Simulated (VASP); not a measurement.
# TiTe (Fm-3m) in VASP: a series of runs

One crystal, TiTe, is run at these levels: r2SCAN, PBE; tasks: single point, relaxation of cell and atoms.

Program: VASP 6.6.1. These are calculated values, not measurements. Logs are shortened: lines on timing, memory, paths and dates and some standing lists are left out, and cuts for length are marked.

## 1. The crystal as given

It takes space group Fm-3m (No. 225, cubic). The conventional cell has a = 6.100 Å, b = 6.100 Å, c = 6.100 Å, α = 90.00°, β = 90.00°, γ = 90.00°. Around Ti (site symmetry m-3m) lie 6 Te at 3.05 Å. Around Te (site symmetry m-3m) lie 6 Ti at 3.05 Å.

The cell comes from a database or a generator and needn't be the stable form of this composition.

## 2. Single point, r2SCAN

Input file INCAR:

```
SYSTEM = TiTe
ALGO     = Normal         ! electronic algorithm
EDIFF    = 1E-6           ! SCF threshold, eV
ENCUT    = 400            ! plane-wave cutoff, eV
ISIF     = 2              ! what is computed and relaxed
ISMEAR   = -1             ! smearing method
KSPACING = 0.3            ! k-point spacing, 1/A
LASPH    = .True.         ! aspherical terms in the spheres
LCHARG   = .True.         ! write CHGCAR
LELF     = .True.         ! ELF
LMIXTAU  = .True.       
LREAL    = .False.        ! projectors in reciprocal space
LVHAR    = .True.       
LWAVE    = .False.        ! write WAVECAR
METAGGA  = R2SCAN         ! meta-GGA
NELM     = 100            ! most SCF steps
PREC     = Accurate       ! precision mode
SIGMA    = 0.05           ! smearing width, eV
```

Input file POSCAR:

```
TiTe
1.0
    0.0000000000      3.0500668100      3.0500668100
    3.0500668100      0.0000000000      3.0500668100
    3.0500668100      3.0500668100      0.0000000000
Ti Te
1 1
Direct
    0.5000000000      0.5000000000      0.5000000000
    0.0000000000      0.0000000000      0.0000000000
```

Potentials or basis: VASP PAW PBE potentials, release 64 (Ti_sv, Te).

The run is started by

```console
cat potpaw_PBE.64/Ti_sv/POTCAR potpaw_PBE.64/Te/POTCAR > POTCAR
mpirun -np 1 vasp_std > vasp.out
```

OUTCAR:

```text
SYSTEM = TiTe
   EDIFF = 1E-6
   ENCUT = 400
   ISIF = 2
   ISMEAR = -1
   LASPH = .True.
   LREAL = .False.
   METAGGA = R2SCAN
   NELM = 100
   PREC = Accurate

 ion  position               nearest neighbor table
   1  0.500  0.500  0.500-   2 3.05   2 3.05   2 3.05   2 3.05   2 3.05   2 3.05
   2  0.000  0.000  0.000-   1 3.05   1 3.05   1 3.05   1 3.05   1 3.05   1 3.05

  LATTYP: Found a face centered cubic cell.
 ALAT       =     6.1001336200

  Lattice vectors:

 A1 = (   0.0000000000,   3.0500668100,   3.0500668100)
 A2 = (   3.0500668100,   0.0000000000,   3.0500668100)
 A3 = (   3.0500668100,   3.0500668100,   0.0000000000)

Analysis of symmetry for initial positions (statically):
=====================================================================
 Subroutine PRICEL returns:
 Original cell was already a primitive cell.

 Routine SETGRP: Setting up the symmetry group for a
 face centered cubic supercell.

 Subroutine GETGRP returns: Found 48 space group operations
 (whereof 48 operations were pure point group operations)
 out of a pool of 48 trial point group operations.

The static configuration has the point symmetry O_h .

Analysis of symmetry for dynamics (positions and initial velocities):
=====================================================================
 Subroutine PRICEL returns:
 Original cell was already a primitive cell.

 Routine SETGRP: Setting up the symmetry group for a
 face centered cubic supercell.

 Subroutine GETGRP returns: Found 48 space group operations
 (whereof 48 operations were pure point group operations)
 out of a pool of 48 trial point group operations.

The dynamic configuration has the point symmetry O_h .

 Subroutine INISYM returns: Found 48 space group operations
 (whereof 48 operations are pure point group operations),
 and found     1 'primitive' translations

----------------------------------------------------------------------------------------

                                     Primitive cell

  volume of cell :      56.7490

  direct lattice vectors                    reciprocal lattice vectors
     0.000000000  3.050066810  3.050066810    -0.163930835  0.163930835  0.163930835
     3.050066810  0.000000000  3.050066810     0.163930835 -0.163930835  0.163930835
     3.050066810  3.050066810  0.000000000     0.163930835  0.163930835 -0.163930835

  length of vectors
     4.313445849  4.313445849  4.313445849     0.283936536  0.283936536  0.283936536

  position of ions in fractional coordinates (direct lattice)
     0.500000000  0.500000000  0.500000000
     0.000000000  0.000000000  0.000000000

  ion indices of the primitive-cell ions
   primitive index   ion index
                 1           1
[... 75 lines left out ...]
   EMIN   =  10.00;   EMAX   =-10.00  energy-range for DOS
   EFERMI =   0.00;   METHOD = LEGACY
   ISMEAR =    -1;   SIGMA  =   0.05  broadening in eV -4-tet -1-fermi 0-gaus
   EFERMI_NEDOS =   21; number of points for ismear=-14 and -15
   IALGO  =     38    algorithm
   IMIX   =      4    mixing-type and parameters
     AMIX     =   0.40;   BMIX     =  1.00
     AMIX_MAG =   1.60;   BMIX_MAG =  1.00
  volume/ion in A,a.u.               =      28.37       191.48
  Fermi-wavevector in a.u.,A,eV,Ry     =   1.116468  2.109819 16.959676  1.246501
  Thomas-Fermi vector in A             =   2.253082
   LORBIT       =      0    0 simple, 1 ext, 2 COOP (PROOUT), +10 PAW based schemes
   METAGGA = R2SCAN    functional components
   LHFCALC =     F    Hartree Fock is set to
   AEXX    =    0.0000 exact exchange contribution
   IVDW    =     0    specifies the selected vdW correction
   LEPSILON=     F    determine dielectric tensor
   LRPA    =     F    only Hartree local field effects (RPA)
 non-spin polarized calculation
  energy-cutoff  :      400.00
  volume of cell :       56.75
 maximum number of plane-waves:      1056
   NGX = 13   NGY = 13   NGZ = 13

 number of electron      18.0000000 magnetization

 Free energy of the ion-electron system (eV)
  ---------------------------------------------------
  ext. energy  EPLUGINS =         0.00000000
  ---------------------------------------------------
  free energy    TOTEN  =       -38.67860932 eV

  energy without entropy =      -38.63237082  energy(sigma->0) =      -38.65549007

 E-fermi :   6.8362     XC(G=0): -10.0030

 val. band max:        6.7890771699   @ k =   0.3333   0.3333   0.0000
 cond. band min:       6.8438098531   @ k =  -0.1667   0.1667   0.0000
 fundamental gap:      0.0547326832
 Fermi energy:         6.8361880558

 k-point     1 :       0.0000    0.0000    0.0000
  band No.  band energies     occupation
      1     -53.6461      2.00000
      2     -28.8759      2.00000
      3     -28.8759      2.00000
      4     -28.8756      2.00000
      5      -6.3980      2.00000
      6       5.0183      2.00000
      7       5.0183      2.00000
      8       5.0183      2.00000
      9       6.3245      1.99993
     10       6.3246      1.99993
     11       6.3246      1.99993
     12       6.5214      1.99632
     13       6.5214      1.99632
[... 226 lines left out ...]
  band No.  band energies     occupation
      1     -53.6460      2.00000
      2     -28.8833      2.00000
      3     -28.8807      2.00000
      4     -28.8794      2.00000
      5      -5.2669      2.00000
      6       1.8107      2.00000
      7       2.6914      2.00000
      8       2.8043      2.00000
      9       6.4352      1.99934
     10       7.1124      0.00795
     11       7.1887      0.00173
     12       7.3115      0.00015
     13       7.5334      0.00000

------------------------ aborting loop because EDIFF is reached ----------------------------------------

  FORCE on cell =-STRESS in cart. coord.  units (eV):
  Direction    XX          YY          ZZ          XY          YZ          ZX
  --------------------------------------------------------------------------------------
  -------------------------------------------------------------------------------------
  Total       -4.0324352     -4.0324352     -4.0324352     -0.0000000      0.0000000      0.0000000
  in kB     -113.8465626   -113.8465626   -113.8465626     -0.0000000      0.0000000      0.0000000
  external PRESSURE =    -113.8465626 kB  Pullay stress =       0.0000000 kB

 VOLUME and BASIS-vectors are now :
 -----------------------------------------------------------------------------
  energy-cutoff  :      400.00
  volume of cell :       56.75
      direct lattice vectors                 reciprocal lattice vectors
     0.000000000  3.050066810  3.050066810    -0.163930835  0.163930835  0.163930835
     3.050066810  0.000000000  3.050066810     0.163930835 -0.163930835  0.163930835
     3.050066810  3.050066810  0.000000000     0.163930835  0.163930835 -0.163930835

 POSITION                                       TOTAL-FORCE (eV/Angst)
 -----------------------------------------------------------------------------------
      3.05007      3.05007      3.05007         0.000000     -0.000000      0.000000
      0.00000      0.00000      0.00000        -0.000000      0.000000     -0.000000
 -----------------------------------------------------------------------------------
    total drift:                                0.000000      0.000000      0.000000

  FREE ENERGIE OF THE ION-ELECTRON SYSTEM (eV)
  ---------------------------------------------------
  free  energy   TOTEN  =       -38.6786093246 eV

  energy  without entropy=      -38.6323708211  energy(sigma->0) =      -38.65549007
```

OSZICAR:

```text
N       E                     dE             d eps       ncg     rms          rms(c)
DAV:   1     0.880509349077E+02    0.88051E+02   -0.81930E+03   416   0.113E+03
DAV:   2    -0.295829393892E+02   -0.11763E+03   -0.11551E+03   436   0.319E+02
DAV:   3    -0.431678768533E+02   -0.13585E+02   -0.13477E+02   807   0.900E+01
[... 11 lines left out ...]
DAV:  15    -0.386785993350E+02   -0.17497E-03   -0.11276E-04   481   0.109E-01    0.703E-03
DAV:  16    -0.386785956821E+02    0.36529E-05   -0.69736E-06   496   0.311E-02    0.757E-03
DAV:  17    -0.386786048889E+02   -0.92068E-05   -0.45880E-06   456   0.259E-02    0.502E-03
DAV:  18    -0.386786091719E+02   -0.42831E-05   -0.42092E-06   456   0.216E-02    0.240E-03
DAV:  19    -0.386786093246E+02   -0.15269E-06   -0.24234E-07   223   0.775E-03
   1 F= -.38678609E+02 E0= -.38655490E+02  d E =-.462385E-01
```

It took 78 s on 1 thread of Intel Xeon Platinum 8259CL at 2.50GHz (Skylake/Cascade Lake), shared host; peak memory 0.16 GiB.

The run converged, but some of its settings lie outside the range that counts as converged (typed here: ENCUT = 400; KSPACING = 0.3), so its numbers aren't taken as properties of the crystal.

What came out:

```
Free energy : -38.6786 eV
Pressure    : -11.4 GPa
```

Caveat: the bands computed are all filled at some k points, so no gap is given; the PAW data sets were made with another functional, which shifts forces and pressure a little.

## 3. Relaxation of cell and atoms, PBE

Input file INCAR:

```
SYSTEM = TiTe
PREC     = Accurate       ! precision mode
ENCUT    = 600            ! plane-wave cutoff, eV
EDIFF    = 1E-7           ! SCF threshold, eV
ISMEAR   = -1             ! smearing method
SIGMA    = 0.05           ! smearing width, eV
LREAL    = .False.        ! projectors in reciprocal space
LASPH    = .True.         ! aspherical terms in the spheres
NELM     = 80             ! most SCF steps
ALGO     = Fast           ! electronic algorithm
ISIF     = 3              ! what is computed and relaxed
LWAVE    = .False.        ! write WAVECAR
LCHARG   = .False.        ! write CHGCAR
GGA      = PE             ! functional
IBRION   = 2              ! ionic algorithm
NSW      = 40             ! ionic steps
EDIFFG   = -0.02          ! ionic threshold
```

Input file KPOINTS:

```
Automatic mesh
0
Gamma
  6 6 6
  0 0 0
```

POSCAR is that of step 2.

Potentials or basis: VASP PAW PBE potentials, release 64 (Ti_sv, Te).

The run is started by

```console
cat potpaw_PBE.64/Ti_sv/POTCAR potpaw_PBE.64/Te/POTCAR > POTCAR
mpirun -np 1 vasp_std > vasp.out
```

Run time: 1.8 min. Hardware: 1 thread of Intel Xeon 6975P-C (Granite Rapids), shared host; peak memory 0.22 GiB.

The run converged. Its results:

| Item | Value |
| --- | --- |
| Free energy | -11.6366 eV |
| Relaxed volume | 22.60 Å³/atom |
| Relaxed cell | a = 3.998 Å, b = 3.998 Å, c = 3.998 Å, α = 60.00°, β = 60.00°, γ = 60.00° |
| Space group after relaxing (to 0.05 Å) | Fm-3m (No. 225) |
| Energy gained by relaxing | 238.4 meV/atom |
| Ionic steps | 3 |
| Pressure after relaxing | 0.0 GPa |

Step by step:
```tsv
step	energy change (eV)	largest force (eV/Å)	pressure (GPa)	volume (Å³)
1	0.0000	0.0000	-10.59	56.75
2	-0.4345	0.0000	5.10	42.70
3	-0.4769	0.0000	0.03	45.19
```

Final structure:
```
Ti Te
1.0
     0.00000    2.82715    2.82715
     2.82715    0.00000    2.82715
     2.82715    2.82715    0.00000
Ti Te
1 1
Direct
  0.50000 0.50000 0.50000
  0.00000 0.00000 0.00000
```

Levels at points of the mesh, in eV from the Fermi level:
```tsv
k point	band 6	band 7	band 8	band 9	band 10	band 11	band 12	band 13
(0.00, 0.00, 0.00)	-1.33	-1.33	-1.33	-0.75	-0.75	-0.75	-0.47	-0.47
(0.50, 0.00, 0.00)	-6.85	-3.78	-3.78	0.36	0.36	0.63	2.32	3.46
(0.50, 0.50, 0.00)	-5.92	-3.29	-3.29	-2.00	0.04	0.73	0.73	0.84
```

Caveat: the volume moved by over 15 % at a fixed basis, so the end points are rough; the bands computed are all filled at some k points, so no gap is given. Spin-orbit coupling is left out, which matters for the levels of Te.

## 4. Relaxation of cell and atoms, PBE, spin-orbit coupling, no magnetisation

INCAR, as its differences from that of step 3:

```diff
@@ -13,2 +13,7 @@
 LCHARG   = .False.        ! write CHGCAR
+MAGMOM   = 0 0 0 0 0 0    ! initial moments
+LORBIT   = 11             ! projections on sites
+LSORBIT  = .True.         ! spin-orbit coupling
+GGA_COMPAT= .False.      
+LMAXMIX  = 4              ! l up to which the mixer works
 GGA      = PE             ! functional
```

KPOINTS is that of step 3.

POSCAR is that of step 3.

The run is started by

```console
cat potpaw_PBE.64/Ti_sv/POTCAR potpaw_PBE.64/Te/POTCAR > POTCAR
mpirun -np 1 vasp_ncl > vasp.out
```

Run time: 14 min. Hardware: 1 thread of Intel Xeon 6975P-C (Granite Rapids), shared host; peak memory 0.43 GiB.

It converged, with:

| Quantity | Value |
| --- | --- |
| Free energy | -11.7321 eV |
| Relaxed volume | 22.60 Å³/atom |
| Relaxed cell | a = 3.999 Å, b = 3.999 Å, c = 3.999 Å, α = 60.00°, β = 60.00°, γ = 60.00° |
| Space group after relaxing (to 0.05 Å) | Fm-3m (No. 225) |
| Energy gained by relaxing | 235.3 meV/atom |
| Ionic steps | 3 |
| Pressure after relaxing | 0.0 GPa |
| Valence electrons inside the program's atomic spheres | Ti 10.20; Te 3.51 |

The path:
```tsv
step	energy change (eV)	largest force (eV/Å)	pressure (GPa)	volume (Å³)
1	0.0000	0.0000	-10.56	56.75
2	-0.4334	0.0000	5.04	42.73
3	-0.4706	0.0000	0.00	45.20
```

Final structure:
```xyz
2
Lattice="0.0000 2.8274 2.8274 2.8274 0.0000 2.8274 2.8274 2.8274 0.0000" Properties=species:S:1:pos:R:3 pbc="T T T"
Ti    2.8274    2.8274    2.8274
Te    0.0000    0.0000    0.0000
```

Caveat: the volume moved by over 15 % at a fixed basis, so the end points are rough.
